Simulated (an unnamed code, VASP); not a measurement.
**HgS6: VASP beside the unnamed code**

INCAR

```
SYSTEM = HgS6
ALGO = Normal
EDIFF = 1E-6
EDIFFG = -0.04
ENCUT = 600
GGA = PE
IBRION = 2
ISIF = 3
ISMEAR = 0
LASPH = .TRUE.
LCHARG = .FALSE.
LREAL = .FALSE.
LWAVE = .FALSE.
NELM = 80
NSW = 90
PREC = Accurate
SIGMA = 0.1
```

File KPOINTS:

```
k-points
0
G
  4 4 4
  0 0 0
```

The input POSCAR:

```
HgS6
1.0
    5.4814218500      0.0000000000      0.0000000000
    0.0000000000      5.4814218500      0.0000000000
    0.0000000000      0.0000000000      5.4814218500
Hg S
1 6
Direct
    0.0000000000      0.0000000000      0.0000000000
    0.8011341100      0.5000000000      0.5000000000
    0.1988658900      0.5000000000      0.5000000000
    0.5000000000      0.5000000000      0.8011341100
    0.5000000000      0.5000000000      0.1988658900
    0.5000000000      0.1988658900      0.5000000000
    0.5000000000      0.8011341100      0.5000000000
```

Input for the unnamed code:

```yaml
crystal:
  lattice:
    - [5.48142185, 0.0, 0.0]
    - [0.0, 5.48142185, 0.0]
    - [0.0, 0.0, 5.48142185]
  atoms:
    - { symbol: Hg, position: [0.0, 0.0, 0.0] }
    - { symbol: S, position: [0.80113411, 0.5, 0.5] }
    - { symbol: S, position: [0.19886589, 0.5, 0.5] }
    - { symbol: S, position: [0.5, 0.5, 0.80113411] }
    - { symbol: S, position: [0.5, 0.5, 0.19886589] }
    - { symbol: S, position: [0.5, 0.19886589, 0.5] }
    - { symbol: S, position: [0.5, 0.80113411, 0.5] }
basis:
  ecutwfc: 420
kpoints:
  mp_grid: { grid: [4, 4, 4] }
hamiltonian:
  xc: pbe
scf:
  occupations: { method: gaussian, width: 0.1 }
  lower_state_search: "off"
output:
  forces: true
  stress: true
  eigenvalues: true
relax:
  adjacent_minimum: "off"
  f_tol: 0.04
  max_steps: 70
  cell: { stress_tol: 0.4 }
```

Change from the starting cell: species swapped into the YB6 type (Pm-3m, No. 221).

Alike in both runs: task relaxation of cell and atoms; functional PBE; k mesh 4 × 4 × 4; occupations gaussian, width 0.1 eV; no spin polarisation.

```csv
,VASP,unnamed code
version,VASP 6.6.1,unnamed code
potentials or method,"VASP PAW PBE potentials, release 64 (Hg, S)","scalar-relativistic, plane waves, PAW"
plane-wave cutoff (eV),600,420
valence electrons in the cell,48,56
```

|  | VASP | unnamed code | unnamed code less VASP |
| --- | --- | --- | --- |
| gap on the k mesh at the Fermi level, each at its own relaxed structure (eV) | none | none | - |
| relaxed volume (Å³/atom) | 35.89 | 35.57 | -0.321 |
| relaxed cell length with the largest relative difference (Å) | 6.310 | 6.291 | -0.0188 |
| energy change over the relaxation (meV/atom) | -694 | -683 | +11.2 |

A gap of «none» marks a metal or a gap that the smearing closes. The two sets of potentials don't hold the same shells in valence.

Caveats: the volume moved by over 15 % (VASP). The runs have no spin-orbit coupling, so splittings on Hg are missing.

Cost of the runs:

|  | VASP | unnamed code |
| --- | --- | --- |
| wall time | not given | 40 s |
| run on | 1 core | 1 thread |
| processor | Intel Xeon 6975P-C (Granite Rapids) | Arm Neoverse V2 |
| launch command | `mpirun -np 1 vasp_std > vasp.out` | `dft run input.yaml --threads 1 --pin off --max-ram 2048MiB --backend cpu --events-out ev --progress --plain --runs-dir out` |

Each run was timed once on a shared host, so it is rough. The unnamed code's time covers its whole relaxation, of 10 steps. The unnamed code was a development build.
